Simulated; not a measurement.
**Ca started on a Zn site and Ca started on a Zn site, 6.90 Å apart on the ideal sites in zincblende ZnSe, 64 atoms, charge 0**

All numbers come from an electronic-structure code (PAW, plane waves, no spin–orbit coupling) at the single k point (¼, ¼, ¼) without its symmetry partners. The atoms were relaxed with PBEsol in a fixed cell; other functionals are single points on those atoms unless said otherwise. The valence top and gap of the host come from its small cell on a dense mesh, with the band extrema sought between the mesh points, lined up by the mean potential, PBEsol gap 1.24 eV, HSE06 gap 2.50 eV, r²SCAN gap 1.94 eV.

Relaxed structure:

```
Zn Ca Se
1.0
    11.26675    0.00000    0.00000
     0.00000   11.26675    0.00000
     0.00000    0.00000   11.26675
Zn Ca Se
30 2 32
Cartesian
  11.2305 11.2315 0.0065
  11.2562 11.2582 5.6456
  11.1965 5.7031 0.0067
  11.2626 5.6410 5.6390
  5.7013 11.1988 0.0058
  5.6379 11.2650 5.6409
  5.6850 5.6875 0.0221
  2.7617 2.7645 5.6574
  2.8165 8.4580 0.0057
  2.7526 8.5212 5.6439
  8.4575 2.8171 0.0065
  8.5191 2.7552 5.6435
  8.4550 8.4539 0.0049
  8.4773 8.4813 5.6375
  2.8188 11.2436 2.8628
  2.8105 11.2064 8.4060
  2.7555 5.6988 2.8271
  2.7577 5.7044 8.4726
  8.4605 11.2647 2.8199
  8.4552 11.2619 8.4533
  8.5184 5.6468 2.7720
  8.4708 5.6400 8.4806
  11.2412 2.8198 2.8629
  11.2030 2.8156 8.4064
  11.2637 8.4624 2.8201
  11.2601 8.4590 8.4548
  5.6955 2.7553 2.8284
  5.7012 2.7614 8.4724
  5.6446 8.5214 2.7714
  5.6425 8.4725 8.4790
  5.5421 5.5451 5.5691
  2.8577 2.8614 11.2219
  1.2881 1.2889 1.5331
  1.3669 1.3706 7.0647
  1.3698 7.0610 1.3816
  1.3935 7.0740 7.0185
  7.0596 1.3713 1.3807
  7.0723 1.3960 7.0181
  7.0747 7.0760 1.4311
  7.1371 7.1349 7.1310
  4.3966 4.3966 1.6152
  4.0403 4.0438 7.2660
  4.2125 9.8923 1.3869
  4.2358 9.8274 7.0199
  9.8905 4.2131 1.3872
  9.8267 4.2382 7.0185
  9.8364 9.8379 1.4138
  9.8665 9.8684 7.0508
  4.2250 1.4122 4.2410
  4.3879 1.1959 9.7273
  4.0633 7.2657 4.0862
  4.2280 7.0456 9.8716
  9.8750 1.3674 4.2345
  9.8523 1.4013 9.8598
  9.8648 7.0506 4.2265
  9.8360 7.0806 9.8583
  1.4105 4.2265 4.2389
  1.1938 4.3905 9.7270
  1.3669 9.8785 4.2338
  1.4012 9.8538 9.8603
  7.2620 4.0660 4.0870
  7.0425 4.2280 9.8738
  7.0474 9.8671 4.2262
  7.0808 9.8371 9.8603
```

Chemical potentials μ are those of reference phases of the elements at zero temperature by the same functional (the usual solids, diamond for C, grey Sn, and the molecules H2, N2, O2, F2, Cl2, Br2 and S8).

```tsv
functional	E(defect) − E(host) − Σ nμ + q·E_VBM (eV)	monopole (eV)	alignment (eV)	formation energy at E_F = VBM (eV)	moment (μB)	wall time, shared host
PBEsol	-2.93	0.00	0.00	-2.93	0 (no spin)	8.7 s on NVIDIA H100 (relaxation)
HSE06	-2.34	0.00	0.00	-2.34	0 (no spin)	96 s on NVIDIA H100
r²SCAN	-2.96	0.00	0.00	-2.96	0 (no spin)	10 s on NVIDIA H100
```

HSE06 one-electron levels near the gap (the ten most localised at most), from the host's valence top:

```csv
level (eV),spin,filling,atoms sharing it,element of the atom with most weight
-0.09,both,2.00,47.9,spread
-0.07,both,2.00,47.0,spread
```

r²SCAN one-electron levels near the gap (the ten most localised at most), from the host's valence top:

```
level (eV)  spin  filling  atoms sharing it  element of the atom with most weight
     -0.07  both     2.00              49.6                                spread
     -0.05  both     2.00              48.5                                spread
```

All elements are taken at their own reference at once; growth conditions shift these energies, within the limits that competing phases set.

One k point and a cell of this size can leave errors of several tenths of an eV in such numbers.
